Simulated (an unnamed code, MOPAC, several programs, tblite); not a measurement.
Energy against volume for wurtzite InAs, at fixed shape and fractional coordinates, computed by several methods (PBE and r2SCAN, where shown, with plane waves in the unnamed code); the cell shown is that of r2SCAN. With free coordinates or axes held, a curve is too stiff, and on another method's shape its minimum isn't the method's own volume. Space group P6_3mc (No. 186), hexagonal; conventional cell a = 4.312 Å, c = 7.079 Å, 28.50 Å³ an atom. In has 4 As at 2.64–2.65 Å; As has 4 In at 2.64–2.65 Å. The calculation is spin-unpolarised, and the structure need not be a phase that has been made. Energies count from each curve's lowest point; fits are third-order Birch-Murnaghan.

```yaml
crystal:
  lattice:
    - [4.31206, 0.00000, 0.00000]
    - [-2.15603, 3.73435, 0.00000]
    - [0.00000, 0.00000, 7.07917]
  atoms:
    - { symbol: In, position: [0.33333, 0.66667, 0.00023] }
    - { symbol: In, position: [0.66667, 0.33333, 0.50023] }
    - { symbol: As, position: [0.33333, 0.66667, 0.37477] }
    - { symbol: As, position: [0.66667, 0.33333, 0.87477] }
```

PM7 (MOPAC), on the shape of the cell shown, as a cluster of 72 atoms at the zone centre:
```csv
V (Å³/atom),E (meV/atom)
25.079,84.32
26.789,7.93
28.499,0.00
30.208,42.31
31.918,123.20
```
V₀ = 27.87 Å³ an atom and B₀ = 86 GPa.

**Question.** PBE, on the shape of its own relaxed cell, gives
```tsv
V (Å³/atom)	E (meV/atom)
27.842	18.14
28.731	4.27
29.620	0.00
30.508	3.78
31.397	14.33
```
What equilibrium volume and bulk modulus follow?

**Answer.** V₀ = 29.62 Å³ an atom and B₀ = 48 GPa.

GFN2-xTB (tblite), on the shape of the cell shown, as a cluster of 72 atoms at the zone centre:
```tsv
V (Å³/atom)	E (meV/atom)
25.079	243.74
26.789	131.72
28.499	51.65
30.208	11.27
31.918	0.00
```
The lowest point is an end point, so the minimum isn't bracketed.

light PBE (260 eV, its own mesh), on the shape of the cell shown:

| V (Å³/atom) | E (meV/atom) |
| --- | --- |
| 26.219 | 75.78 |
| 27.359 | 22.20 |
| 28.499 | 5.68 |
| 29.638 | 0.00 |
| 30.778 | 1.36 |
| 31.918 | 11.89 |

The points scatter about a smooth fit, as a low cutoff and a light mesh can make them, so no fit is quoted.

**Question.** r2SCAN, on the shape of its own relaxed cell, gives
```csv
V (Å³/atom),E (meV/atom)
26.789,20.53
27.644,4.80
28.499,0.00
29.353,4.24
30.208,15.97
```
What equilibrium volume and bulk modulus follow?

**Answer.** V₀ = 28.50 Å³ an atom and B₀ = 56 GPa.

Wall time of the runs, where recorded: PBE single point in the unnamed code (11 runs, 4 atoms), 1.1 to 3.6 s each on 2 threads; r2SCAN single point in the unnamed code (5 runs, 4 atoms), 7.1 to 8.3 s each on 2 threads. They ran on Arm Neoverse V2. Each time covers all that its run computed. The hosts were shared with other jobs. The unnamed code was a development build.
